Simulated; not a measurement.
**OF3: forces and stress of a distorted cell**

Cell: generated OF3 built from the Cu3Au structure and then distorted, expanded.

PBE on all-electron LAPW: scalar-relativistic, point nuclei. Occupations are Fermi–Dirac at 0.15 eV on a coarse k-mesh, 2×2×2 (shift 0.5, 0.5, 0.5 mesh steps); the results hold for that mesh. For a metal, stress, forces and moments on so few k-points can be far from the converged ones. Spin-restricted. The cell's electron count is odd, so a run with spin could end lower. Atoms are numbered as listed.

```
O F
1.0
     3.66626   -0.07848   -0.10365
    -0.07848    3.72727    0.01634
    -0.10365    0.01634    3.62151
O F
1 3
Direct
  0.23774 0.73608 0.59980
  0.26363 0.30531 0.11577
  0.72586 0.76476 0.06238
  0.76107 0.29550 0.63999
```

```json
{"atom": "O1", "Fx (eV/Å)": "-0.129", "Fy (eV/Å)": "-0.666", "Fz (eV/Å)": "0.068"}
{"atom": "F2", "Fx (eV/Å)": "-0.044", "Fy (eV/Å)": "0.275", "Fz (eV/Å)": "0.293"}
{"atom": "F3", "Fx (eV/Å)": "-0.179", "Fy (eV/Å)": "0.182", "Fz (eV/Å)": "-0.214"}
{"atom": "F4", "Fx (eV/Å)": "0.353", "Fy (eV/Å)": "0.210", "Fz (eV/Å)": "-0.146"}
```

Stress (GPa; xx, yy, zz, yz, xz, xy; compression positive): -8.59, -8.26, -9.39, -0.37, -2.48, -2.08.

```yaml
All-electron_E_−_TS_for_this_scheme: -10188.235 eV
Pressure: -8.75 GPa
Largest_force: 0.682 eV/Å
```

# Single point on OF2

Cell: generated OF2 in a small cell holding one bonded unit, strained and with atoms displaced.

PBE on all-electron LAPW: scalar relativity, no spin–orbit coupling, Dirac core shells, point nuclei. 2×2×2 (shift 0.5, 0.5, 0.5 mesh steps) k-points (coarse, not zone-converged), Fermi–Dirac occupations at kT = 0.15 eV. For a metal, stress, forces and moments on so few k-points can be far from the converged ones. Spin-restricted. Holes or spare electrons on the non-metal atoms can carry spin, which this run forbids.

```xyz
3
Lattice="3.1287 -0.0362 -0.0604 -0.0362 3.1077 0.0158 -0.0604 0.0158 3.0851" Properties=species:S:1:pos:R:3 pbc="T T T"
O     0.1837    1.1746    0.6811
F    -0.6308    1.6440    1.7431
F     1.0519    0.1121    1.0178
```

Task: Give the forces on the atoms and the pressure.

Result: 
| atom | Fx (eV/Å) | Fy (eV/Å) | Fz (eV/Å) |
| --- | --- | --- | --- |
| O1 | -0.056 | -0.190 | -1.003 |
| F2 | 0.956 | 0.045 | 0.536 |
| F3 | -0.899 | 0.145 | 0.467 |

Stress tensor (GPa, compression positive):
```
19.73 11.55  8.36
11.55 29.94 -3.54
 8.36 -3.54 23.85
```

```json
{
  "Pressure": "24.50 GPa",
  "Largest force": "1.097 eV/Å"
}
```
